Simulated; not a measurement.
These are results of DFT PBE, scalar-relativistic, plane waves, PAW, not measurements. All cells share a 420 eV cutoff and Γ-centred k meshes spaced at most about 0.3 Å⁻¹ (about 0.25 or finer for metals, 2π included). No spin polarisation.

All energies are static (0 K, no zero-point motion).

Two forms of Sn₄P were relaxed alike.

A.

```
Sn P
1.0
     4.08215    0.00000    0.00000
    -2.04107    3.53524    0.00000
     0.00000    0.00000    9.33693
Sn P
4 1
Cartesian
  2.0411 1.1784 7.7861
  0.0000 2.3568 1.5509
  2.0411 1.1784 3.7522
  0.0000 2.3568 5.5847
  0.0000 0.0000 0.0000
```

B.

```
Sn P
1.0
    -4.17461    4.17461    1.83694
     4.17461   -4.17461    1.83694
     4.17461    4.17461   -1.83694
Sn P
4 1
Direct
  0.76789 0.55762 0.32551
  0.55762 0.23211 0.78973
  0.44238 0.76789 0.21027
  0.23211 0.44238 0.67449
  0.00000 0.00000 0.00000
```

Question: Which is lower in energy, and by how much?

Answer: A is lower, by 57 meV/atom. A has space group P-3m1 (No. 164), 26.9 Å³/atom and no gap on its mesh; B has Sn and P ordered on bcc sites, space group I4/m (No. 87), 25.6 Å³/atom and no gap. Counting Sn atoms around P (those within 1.25 times the shortest such distance or 1.15 times the sum of covalent radii; the shortest distance is added where it is long for a bond), A has P 6 and B has P 8 from 2.9 Å. The lower one is the more open, so pressure narrows the difference. Even the lower one lies +0.05 eV/atom against the reference forms of the elements (uncorrected), so neither is stable at this level. Both come from invented guesses.

Cells relaxed within their symmetry can be saddle points.
